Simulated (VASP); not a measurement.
Input of a VASP 6.6.1 run:

INCAR

```
SYSTEM = H2C
ALGO     = Normal         ! electronic algorithm
EDIFF    = 1E-6           ! SCF threshold, eV
EDIFFG   = -0.03          ! ionic threshold
ENCUT    = 400            ! plane-wave cutoff, eV
GGA      = PE             ! functional
IBRION   = 2              ! ionic algorithm
ISIF     = 2              ! what is computed and relaxed
ISMEAR   = 0              ! smearing method
ISYM     = 0            
IVDW     = 12             ! dispersion correction
LASPH    = .True.         ! aspherical terms in the spheres
LCHARG   = .False.        ! write CHGCAR
LREAL    = .False.        ! projectors in reciprocal space
LWAVE    = .False.        ! write WAVECAR
NELM     = 60             ! most SCF steps
NSW      = 120            ! ionic steps
PREC     = Accurate       ! precision mode
SIGMA    = 0.01           ! smearing width, eV
```

Contents of KPOINTS:

```
k-points
0
Gamma
  1 1 1
  0 0 0
```

File POSCAR:

```
H2C
1.0
   13.0146151263      0.0000000000      0.0000000000
    0.0000000000     13.5146151263      0.0000000000
    0.0000000000      0.0000000000     14.0146151263
C H
2 4
Selective dynamics
Direct
    0.5432027013      0.4875295362      0.4812177698  F F F
    0.4567955028      0.5198696387      0.5187782059  T T T
    0.5650574064      0.4106668549      0.4842017592  T T T
    0.5963374499      0.5363230934      0.4456444731  T T T
    0.4349450874      0.5967332063      0.5158024784  T T T
    0.4036618521      0.4710758609      0.5543553135  T T T
```

Potentials or basis: VASP PAW PBE potentials, release 64 (C, H).

Run with:

```bash
$ cat potpaw_PBE.64/C/POTCAR potpaw_PBE.64/H/POTCAR > POTCAR
$ mpirun -np 4 vasp_gam > vasp.out
```

(1) Estimate the energy gained by relaxing.

(2) Estimate the gap between the frontier levels.

Results:

(1) 3.8 meV/atom.

(2) 5.68 eV.

Time and hardware: the PBE+D3(BJ) relaxation behind this (6 atoms in its input) took 98 s on 4 MPI ranks of Intel Xeon 6975P-C (Granite Rapids). The host was shared, so the time is rough.
